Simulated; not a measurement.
Level of theory: DFT PBE, scalar-relativistic, plane waves, PAW. Settings: cutoff 420 eV, Γ-centred meshes spaced at most about 0.3 Å⁻¹, and about 0.25 Å⁻¹ or finer for metals (2π included), Gaussian smearing. No spin polarisation.

Temperature and zero-point effects are left out.

Two forms of Ge₆Pd were relaxed alike.

A.

```
CELL_PARAMETERS angstrom
5.14636 0.00000 0.00000
-2.57318 4.45688 0.00000
0.00000 0.00000 6.05234
ATOMIC_POSITIONS crystal
Ge 0.65174 0.65174 0.30108
Ge 0.00000 0.65174 0.69892
Ge 0.65174 0.00000 0.69892
Ge 0.34826 0.34826 0.69892
Ge 0.00000 0.34826 0.30108
Ge 0.34826 0.00000 0.30108
Pd 0.00000 0.00000 0.00000
```

B.

```
CELL_PARAMETERS angstrom
-1.99276 1.99276 8.72316
1.99276 -1.99276 8.72316
1.99276 1.99276 -8.72316
ATOMIC_POSITIONS crystal
Ge 0.40346 0.90346 0.50000
Ge 0.90346 0.40346 0.50000
Ge 0.09654 0.59654 0.50000
Ge 0.59654 0.09654 0.50000
Ge 0.25000 0.75000 0.50000
Ge 0.75000 0.25000 0.50000
Pd 0.00000 0.00000 0.00000
```

Question: Which would you expect to be lower, and how large is the difference?

Answer: B is lower, by 65 meV/atom. A has space group P-31m (No. 162), 19.8 Å³/atom and no gap on its mesh; B has space group I4/mmm (No. 139), 19.8 Å³/atom and no gap. Counting Ge atoms around Pd (those within 1.25 times the shortest such distance or 1.15 times the sum of covalent radii), A has Pd 6 and B has Pd 8. Even the lower one lies +0.09 eV/atom against the reference forms of the elements (uncorrected), so neither is stable at this level. Both come from invented guesses. The lowest form computed isn't among them: it has space group P-3m1 (No. 164), 23.0 Å³/atom and lies 114 meV/atom below the best shown.

Cells relaxed within their symmetry can be saddle points. Some candidate types were left out of the draw beforehand, so a known form may be missing.

The preference for B can't come from packing density, since the two forms have equal volumes per atom. B gives Pd more Ge neighbours, at slightly longer distances, and also has shorter Ge–Ge contacts within its stacked square nets. Both features probably help, though the total energies don't separate them.

In both forms the Ge–Ge contacts are clearly longer than the two-electron bonds of diamond-type Ge. This points to delocalised, electron-poor bonding like that of dense metallic Ge, and the lost covalent bonding probably explains why even B lies above the elements. The much roomier P-3m1 form fits this picture: at such a high Ge content, a more open framework likely keeps more directional Ge–Ge bonding, although its atomic positions would be needed to confirm it.

Taken together, the energies place that form slightly below the elements. This doesn't make it a stable compound, because the relevant competitor is a mixture of Ge and the known PdGe, which isn't tested here.
